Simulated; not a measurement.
A generator proposed this cell of Ti₂Al₃N₅.

```cif
data_structure
_symmetry_space_group_name_H-M 'I4/mmm'
_symmetry_Int_Tables_number 139
_cell_length_a 3.2979
_cell_length_b 3.2979
_cell_length_c 23.3196
_cell_angle_alpha 90.000
_cell_angle_beta 90.000
_cell_angle_gamma 90.000
_cell_volume 253.63
loop_
_atom_site_label
_atom_site_type_symbol
_atom_site_symmetry_multiplicity
_atom_site_Wyckoff_symbol
_atom_site_fract_x
_atom_site_fract_y
_atom_site_fract_z
_atom_site_occupancy
Ti1 Ti 4 e 0.50000 0.50000 0.40000 1
Al1 Al 2 b 0.50000 0.50000 0.00000 1
Al2 Al 4 e 0.50000 0.50000 0.20000 1
N1 N 2 a 0.00000 0.00000 0.00000 1
N2 N 4 e 0.50000 0.50000 0.10000 1
N3 N 4 e 0.00000 0.00000 0.20000 1
```

Computed with DFT PBE, scalar-relativistic, plane waves, PAW. Settings: cutoff 420 eV, Γ-centred mesh 8×8×8 on the computed 10-atom cell, Gaussian smearing of 0.10 eV; collinear spin from starting moments 1.0 1.0 0.0 0.0 0.0 0.0 0.0 0.0 0.0 0.0 μB.

Energies over the elements count from the elements' standard structures at the same level (N₂ as a molecule), with no fitted energy shifts.

**Question.** How far from equilibrium is it?

**Answer.** The pressure is -41.4 GPa (the mean over three directions, positive in compression), the largest force is 0.39 eV/Å, and the energy is −0.61 eV/atom against the elements. The shortest distance is 2.33 Å.

**Question.** Is it a good guess?

**Answer.** A rough one: relaxing gains about 0.65 eV/atom (the start's value is from the coarse mesh, so the gain is rough) in 13 ionic steps and ends at −1.26 eV/atom on the finer mesh. The symmetry stays I4/mmm (No. 139). The volume per atom shrinks by 28.9 %, from 12.7 to 9.0 Å³. The shortest distance goes from 2.33 Å (Al–N and Ti–N) to 2.01 Å (Al–N). Conventional cell: a = 2.930 Å, c = 21.019 Å. Ti is surrounded by 6 N at 2.07–2.16 Å, 4 Ti at 2.93 Å and 8 Al at 2.95–2.97 Å; around Al on a site of symmetry 4/mmm lie 6 N at 2.07–2.12 Å, 4 Al at 2.93 Å and 8 Ti at 2.95 Å; N on a site of symmetry 4/mmm is surrounded by 4 Al at 2.07 Å and 2 Ti at 2.10 Å; 3 more sites not described.

The last run used an 18×18×18 mesh for its 10-atom cell and Gaussian smearing of 0.10 eV. The relaxation can't lower the symmetry of the start, and the grade says only how near the guess is to its own end. A structure relaxed within its symmetry needn't be a true minimum. Another cell of Ti2Al3N5 relaxed alike, in I4/mmm, lies 96 meV/atom lower, so this cell isn't the stable form at this level.

Wall-clock times with 10 atoms in the input, where recorded: PBE single point, 26 s; PBE cell relaxation (3 runs), 66 s to 1.8 min each. They ran on 4 threads of Arm Neoverse V1 or Intel Xeon 6975P-C (Granite Rapids). Launch command: `dft run input.yaml --threads 4 --pin off --max-ram 8192MiB --backend cpu --events-out ev --progress --plain --runs-dir out`. The times give a sense of scale, and aren't a controlled comparison. The hosts were shared with other jobs. The program was a development build.
